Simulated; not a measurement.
Here is an unrelaxed guess for InHgO2.

```yaml
crystal:
  lattice:
    - [3.44623, 0.00000, 0.00000]
    - [0.00000, 3.44623, 0.00000]
    - [0.00000, 0.00000, 4.87370]
  atoms:
    - { symbol: In, position: [0.00000, 0.00000, 0.00000] }
    - { symbol: Hg, position: [0.50000, 0.50000, 0.50000] }
    - { symbol: O, position: [0.00000, 0.00000, 0.50000] }
    - { symbol: O, position: [0.50000, 0.50000, 0.00000] }
```

Theory: DFT PBE, scalar-relativistic, plane waves, PAW. Plane waves to 420 eV, a k mesh through Γ of 6×6×4 on the computed 4-atom cell and Gaussian smearing (0.10 eV); no spin polarisation.

The zero of energy is the elements' standard structures at the same level (O₂ as a molecule); no fitted shifts are applied. The references include crystalline Hg.

Task: How far from equilibrium is it?

Result: The pressure is 3.8 GPa (the mean over three directions, positive in compression), the largest force is 0.00 eV/Å (symmetry fixes the atoms), and the energy is −0.53 eV/atom against the elements. The shortest distance is 2.44 Å.

Task: How much does it gain on relaxing, and where does it end?

Result: Relaxing gains under 0.1 eV/atom (the start's value is from the coarse mesh, so the gain is rough) in 8 ionic steps and ends at −0.54 eV/atom on the finer mesh. The symmetry stays P4/mmm (No. 123). The volume per atom grows by 3.2 %, from 14.5 to 14.9 Å³. The shortest distance goes from 2.44 Å (Hg–O and In–O) to 2.43 Å (Hg–O and In–O). Conventional cell: a = 3.508 Å, c = 4.856 Å. Around In lie 6 O at 2.43–2.48 Å; Hg is surrounded by 6 O at 2.43–2.48 Å; around O on its first site lie 2 In at 2.43 Å and 4 Hg at 2.48 Å; 1 more site not described.

The last run used a 14×14×10 mesh (in the run's order of axes) for its 4-atom cell and Gaussian smearing of 0.10 eV. Spin–orbit coupling, which can matter for Hg, is left out. An odd number of electrons in the primitive cell allows no gap without spin; a larger cell or a magnetic state could open one. The relaxation can't lower the symmetry of the start. Symmetry constrained the relaxation, so the result can be a saddle point.

Wall-clock times with 4 atoms in the input, where recorded: PBE single point, 14 s; PBE cell relaxation, 2.1 min. They ran on one thread of Intel Xeon Platinum 8259CL (Skylake/Cascade Lake). Launch command: `dft run input.yaml --threads 1 --pin off --max-ram 2048MiB --backend cpu --events-out ev --progress --plain --runs-dir out`. The times give a sense of scale, and aren't a controlled comparison. The hosts were shared, so the times are rough. The program was a development build.
